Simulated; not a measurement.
Input

```yaml
crystal:
  lattice:
    - [0.0, 2.1938170038, 2.1938170038]
    - [2.1938170038, 0.0, 2.1938170038]
    - [2.1938170038, 2.1938170038, 0.0]
  atoms:
    - { symbol: Li, position: [0.0, 0.0, 0.0] }
hamiltonian:
  xc: revpbe
  pseudopotentials:
    kind: paw
    paw:
      Li: "pseudopotentials/Li.paw"
basis:
  ecutwfc: 420
  fft_grid_basis: typed
kpoints:
  mp_grid: { grid: [14, 14, 14], shift: [0, 0, 0] }
magnetization:
  spin_polarized: false
scf:
  occupations: { method: fermi_dirac, width: 0.1 }
  lower_state_search: "off"
output:
  stress: true
```

and its output:

```
Engine: dft, x86_64-unknown-linux-gnu
Pseudopotentials: kind: paw
Pseudopotential: Li, paw, valence charge 3, recommended cutoff 420 eV (normal) 
Functional definition: revPBE
  parameter kappa = 1.245
  parameter beta = 0.06672455060314922
  exchange = pbe_x(kappa = kappa, mu = beta*pi^2/3)
  correlation = pbe_c(beta = beta)
Crystal: 1 atoms, lattice volume = 21.117 Å³
Basis set: ecut = 420 eV, 411 PW (Γ)
Bands: 6, of which v1, the nominal top of the filled ones, is band 2 counted from 1 (1 counted from 0)
Symmetry: 48 space group operations
Space group: Fm-3m (ITA 225), of the structure as read, at distance tolerance 2.8e-5 Å
k-points: 104 of 2744
Non-local potential: Li, projectors of the file, l = 0: 3, l = 1: 2, l = 2: 1
PAW form: soft (Blöchl's): semilocal exchange-correlation on the pseudo side does not see the compensation charge
PAW one-centre angular grid: Li, 110 points (default); XC on 64 Gauss nodes
Initial density: superposition of atomic densities (neutral atoms: chi_scale 0, normalization atom), corrected by the library's trained network
Initial wavefunctions: pseudopotential atomic-orbital guess
Functional: x = revpbe(κ = 1.245, μ = 0.2195149727645171), c = pbe(β = 0.06672455060314922)
SCF iter   1: F=—  HF=-205.269972 eV  |F-HF|=—  |Δ(HF+E_count)|=         —  Δρ=1.16e-3  dr2=8.02e-5  ethr=1.77e-3  ⟨swp⟩=4.2  Hψ=4798  notcnv=0
SCF iter   2: F=—  HF=-205.269767 eV  |F-HF|=—  |Δ(HF+E_count)|=   2.05e-4  Δρ=4.94e-4  dr2=1.54e-5  ethr=2.67e-6  ⟨swp⟩=2.2  Hψ=1577  notcnv=0
SCF iter   3: F=—  HF=-205.269735 eV  |F-HF|=—  |Δ(HF+E_count)|=   3.18e-5  Δρ=2.69e-5  dr2=1.37e-7  ethr=5.12e-7  ⟨swp⟩=2.0  Hψ=787  notcnv=0
iter 4 did not close the SCF: its close was put off for the readings that it lacked (scf_convergence_deferred on its scf_iter line)
SCF iter   4: F=-205.269735 eV  HF=-205.269735 eV  |F-HF|=2.51e-9  |Δ(HF+E_count)|=   1.26e-7  Δρ=4.23e-6  dr2=1.67e-9  ethr=4.58e-9  ⟨swp⟩=2.0  Hψ=790  notcnv=0
iter 5 did not close the SCF: its close was put off for the readings that it lacked (scf_convergence_deferred on its scf_iter line)
SCF iter   5: F=-205.269735 eV  HF=-205.269735 eV  |F-HF|=1.28e-11  |Δ(HF+E_count)|=   2.06e-9  Δρ=5.26e-7  dr2=2.93e-11  ethr=5.58e-11  ⟨swp⟩=2.6  Hψ=785  notcnv=0
SCF iter   6: F=-205.269735 eV  HF=-205.269735 eV  |F-HF|=8.53e-14  |Δ(HF+E_count)|=  1.48e-11  Δρ=1.64e-8  dr2=2.89e-14  ethr=1.00e-12  ⟨swp⟩=1.0  Hψ=1629  notcnv=0
SCF 1 converged in 6 iterations: F = -205.269735 eV  dr2 = 2.89e-14
SCF converged after 6 iterations
Free energy (F): -205.269735 eV
Harris-Foulkes:  -205.269735 eV  (|F-HF|=8.53e-14)
Internal energy: -205.255294 eV  (E = F + TS)
E sigma→0 (E₀):  -205.262515 eV
Entropy (-TS):   -0.014442 eV (-14.442 meV/atom)
Fermi energy:    0.947638 eV
--- Per-component energies (eV) ---
  E_band       = -91.892095
  E_kinetic    = 21.074221
  E_local      = -133.476190  (includes V_loc(G=0)·N_el)
  E_nonlocal   = -33.293309
  E_hartree    = 39.685838
  E_xc         = -10.080695
  E_vxc        = -12.892587  (∫ρ·V_xc dr)
  E_paw        = -21.454015  (= ΣΔE_a)
  E_vpaw       = -12.675910  (= ΣTr[D̂ρ^β])
  E_aug_tail   = 0.000007  (compensation charges beyond the density's cutoff)
  E_ewald      = -67.711151
  E_smearing   = -0.014442  (= −TS)
  E_closure    = 0.000000  (closes the sum)
  Σ components = -205.269735   (vs F -205.269735, Δ=0.00e0)
--- Stress (GPa, compression-positive) ---
       -0.004727       0.000000      -0.000000
        0.000000      -0.004727       0.000000
       -0.000000      -0.000000      -0.004727
  P = ⅓ Tr σ = -0.0047 GPa (-0.047 kbar)
```

Run time: the revPBE equation of state behind this needed 0.69 s of wall time on 2 threads of Intel Xeon Platinum 8375C (Ice Lake). The host was shared with other jobs. The program was a development build.
